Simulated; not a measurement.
input.yaml

```yaml
crystal:
  lattice:
    - [2.5053535497, 0.0, 0.0]
    - [-1.2526767748, 2.1696998195, 0.0]
    - [0.0, 0.0, 4.0728517586]
  atoms:
    - { symbol: Mn, position: [0.3333333333, 0.6666666667, 0.25], spin: 0.796 }
    - { symbol: Mn, position: [0.6666666667, 0.3333333333, 0.75], spin: -0.796 }
hamiltonian:
  xc: rpbe
  pseudopotentials:
    kind: paw
    paw:
      Mn: "pseudopotentials/Mn.paw"
basis:
  ecutwfc: 420
  fft_grid_basis: typed
kpoints:
  mp_grid: { grid: [24, 24, 13], shift: [0, 0, 0] }
magnetization:
  spin_polarized: true
scf:
  occupations: { method: fermi_dirac, width: 0.05 }
```

and its output:

```
Engine: dft, aarch64-unknown-linux-gnu
Pseudopotentials: kind: paw
Pseudopotential: Mn, paw, valence charge 15, recommended cutoff 420 eV (normal) 
Functional definition: RPBE
  parameter kappa = 0.804
  parameter beta = 0.06672455060314922
  exchange = rpbe_x(kappa = kappa, mu = beta*pi^2/3)
  correlation = pbe_c(beta = beta)
Crystal: 2 atoms, lattice volume = 22.139 Å³
Basis set: ecut = 420 eV, 415 PW (Γ)
Bands: 20, of which v1, the nominal top of the filled ones, is band 15 counted from 1 (14 counted from 0)
Symmetry: 12 space group operations
Space group: P-6m2 (ITA 187), of the structure as read, at distance tolerance 2.8e-5 Å
Magnetic group: BNS 194.267 (UNI 1497), of the structure as read, at distance tolerance 2.8e-5 Å
k-points: 427 of 7488 (time reversal used)
Non-local potential: Mn, projectors of the file, l = 0: 3, l = 1: 2, l = 2: 3, l = 3: 1
PAW form: soft (Blöchl's): semilocal exchange-correlation on the pseudo side does not see the compensation charge
PAW frozen core: Mn, regenerated for the run's functional, and the local potential with it (the file was generated under x = pbe(κ = 0.804, μ = 0.2195149727645171), c = pbe(β = 0.06672455060314922))
PAW one-centre angular grid: Mn, 590 points (default); XC on 64 Gauss nodes
Initial density: superposition of atomic densities (chi_scale 0.1, normalization cell)
Starting moments: Σ|m| = 1.592 μB on 2 of 2 sites
Starting magnetic order: antiferromagnet; an inversion exchanges its spin sublattices: spin-degenerate at every k-point
Initial wavefunctions: pseudopotential atomic-orbital guess
Functional: x = rpbe, c = pbe(β = 0.06672455060314922)
SCF iter   1: F=—  HF=-7807.981725 eV  |F-HF|=—  |Δ(HF+E_count)|=         —  Δρ=1.02e-1 (↑1.02e-1 ↓1.02e-1)  dr2=4.33e0  dr2_m=7.30e-1  M=-0.000 μB ∫|m|=0.422 μB  β_m=0.30  ethr=3.10e-3  ⟨swp⟩=3.6  Hψ=61807  notcnv=0
Mixer restart at iter 1: flushing history
SCF iter   2: F=—  HF=-7805.838675 eV  |F-HF|=—  |Δ(HF+E_count)|=    2.14e0  Δρ=4.56e-2 (↑4.56e-2 ↓4.56e-2)  dr2=7.66e-1  dr2_m=2.07e-1  M=0.000 μB ∫|m|=0.600 μB  β_m=0.40  ethr=3.10e-3  ⟨swp⟩=3.3  Hψ=37924  notcnv=0  defer=192
SCF iter   3: F=—  HF=-7806.123357 eV  |F-HF|=—  |Δ(HF+E_count)|=   2.85e-1  Δρ=1.03e-2 (↑1.03e-2 ↓1.03e-2)  dr2=2.26e-2  dr2_m=4.38e-3  M=0.000 μB ∫|m|=0.861 μB  β_m=0.55  ethr=2.55e-3  ⟨swp⟩=2.0  Hψ=26464  notcnv=0  defer=192
SCF iter   4: F=—  HF=-7806.610802 eV  |F-HF|=—  |Δ(HF+E_count)|=   4.87e-1  Δρ=1.26e-2 (↑1.26e-2 ↓1.26e-2)  dr2=3.73e-2  dr2_m=1.83e-2  M=0.000 μB ∫|m|=1.042 μB  β_m=0.55  ethr=7.52e-5  ⟨swp⟩=2.9  Hψ=39632  notcnv=0  defer=136
SCF iter   5: F=—  HF=-7806.762519 eV  |F-HF|=—  |Δ(HF+E_count)|=   1.52e-1  Δρ=9.30e-3 (↑9.30e-3 ↓9.18e-3)  dr2=4.76e-3  dr2_m=1.58e-2  M=0.000 μB ∫|m|=1.280 μB  β_m=0.77  ethr=7.52e-5  ⟨swp⟩=2.7  Hψ=32021  notcnv=0  defer=134
SCF iter   6: F=—  HF=-7806.776539 eV  |F-HF|=—  |Δ(HF+E_count)|=   1.40e-2  Δρ=5.46e-3 (↑4.54e-3 ↓5.46e-3)  dr2=2.46e-4  dr2_m=5.06e-3  M=-0.001 μB ∫|m|=1.497 μB  β_m=0.89  ethr=1.59e-5  ⟨swp⟩=2.3  Hψ=33923  notcnv=0  defer=98
SCF iter   7: F=—  HF=-7806.779110 eV  |F-HF|=—  |Δ(HF+E_count)|=   2.57e-3  Δρ=7.95e-3 (↑6.31e-3 ↓7.95e-3)  dr2=5.27e-2  dr2_m=4.13e-4  M=0.008 μB ∫|m|=1.753 μB  β_m=0.89  ethr=8.19e-7  ⟨swp⟩=3.0  Hψ=40331  notcnv=0  defer=83
SCF iter   8: F=—  HF=-7806.776289 eV  |F-HF|=—  |Δ(HF+E_count)|=   2.82e-3  Δρ=1.44e-3 (↑1.44e-3 ↓6.11e-4)  dr2=3.68e-4  dr2_m=1.76e-4  M=-0.000 μB ∫|m|=1.743 μB  β_m=0.87  ethr=8.19e-7  ⟨swp⟩=2.6  Hψ=40554  notcnv=0  defer=73
SCF iter   9: F=—  HF=-7806.776683 eV  |F-HF|=—  |Δ(HF+E_count)|=   3.94e-4  Δρ=2.33e-4 (↑2.33e-4 ↓1.39e-4)  dr2=8.27e-6  dr2_m=5.67e-6  M=-0.000 μB ∫|m|=1.685 μB  β_m=0.88  ethr=8.19e-7  ⟨swp⟩=2.2  Hψ=28151  notcnv=0  defer=68
SCF iter  10: F=—  HF=-7806.776682 eV  |F-HF|=—  |Δ(HF+E_count)|=   7.41e-7  Δρ=9.17e-5 (↑4.84e-5 ↓9.17e-5)  dr2=4.39e-7  dr2_m=9.33e-7  M=0.000 μB ∫|m|=1.689 μB  β_m=0.81  ethr=2.76e-8  ⟨swp⟩=2.0  Hψ=24152  notcnv=0  defer=68
SCF iter  11: F=—  HF=-7806.776682 eV  |F-HF|=—  |Δ(HF+E_count)|=   1.29e-8  Δρ=2.63e-5 (↑1.67e-5 ↓2.63e-5)  dr2=5.78e-8  dr2_m=8.82e-8  M=0.000 μB ∫|m|=1.688 μB  β_m=0.79  ethr=1.46e-9  ⟨swp⟩=2.0  Hψ=26739  notcnv=0  defer=68
SCF iter  12: F=—  HF=-7806.776682 eV  |F-HF|=—  |Δ(HF+E_count)|=   1.05e-8  Δρ=6.00e-6 (↑6.00e-6 ↓4.28e-6)  dr2=6.42e-10  dr2_m=5.20e-9  M=0.000 μB ∫|m|=1.687 μB  β_m=0.77  ethr=1.93e-10  ⟨swp⟩=2.2  Hψ=26750  notcnv=0  defer=68
SCF iter  13: F=-7806.776682 eV  HF=-7806.776682 eV  |F-HF|=1.21e-9  |Δ(HF+E_count)|=   4.64e-9  Δρ=2.00e-6 (↑2.00e-6 ↓2.00e-6)  dr2=1.60e-9  dr2_m=2.59e-10  M=0.000 μB ∫|m|=1.687 μB  ethr=2.14e-12  ⟨swp⟩=1.2  Hψ=50622  notcnv=0
SCF 1 converged in 13 iterations: F = -7806.776682 eV  dr2 = 1.60e-9
SCF converged after 13 iterations
Magnetization: 0.0000 μB (15.0000 up, 15.0000 down)
Absolute magnetization: 1.6871 μB (∫|ρ↑−ρ↓|, with the PAW one-centre terms)
Spin contamination: 0.4291 ħ² per cell (⟨S²⟩ above its minimum at these occupations)
Per-site moments (μB) at R_I (Å): [(0.8073311887811344, 1.030366527666968), (-0.8073301476270178, 1.030366527666968)]
Free energy (F): -7806.776682 eV
Harris-Foulkes:  -7806.776682 eV  (|F-HF|=1.21e-9)
Internal energy: -7806.757847 eV  (E = F + TS)
E sigma→0 (E₀):  -7806.767265 eV
Entropy (-TS):   -0.018835 eV (-9.417 meV/atom)
Fermi energy:    19.637078 eV
--- Per-component energies (eV) ---
  E_band       = -331.146281
  E_kinetic    = 615.189733
  E_local      = -3186.460458  (includes V_loc(G=0)·N_el)
  E_nonlocal   = 472.111450
  E_hartree    = 1324.842017
  E_xc         = -231.091218
  E_vxc        = -295.755078  (∫ρ·V_xc dr)
  E_paw        = -2602.608001  (= ΣΔE_a)
  E_vpaw       = -585.913127  (= ΣTr[D̂ρ^β])
  E_aug_tail   = -0.000017  (compensation charges beyond the density's cutoff)
  E_ewald      = -4198.641978
  E_core_change = -0.099375  (= ΣΔE_core)
  E_smearing   = -0.018835  (= −TS)
  E_closure    = 0.000000  (closes the sum)
  Σ components = -7806.776682   (vs F -7806.776682, Δ=0.00e0)
```

The run behind this (2 atoms in its input) took 37 s of wall time on 2 threads (processor not recorded). The program was a development build.
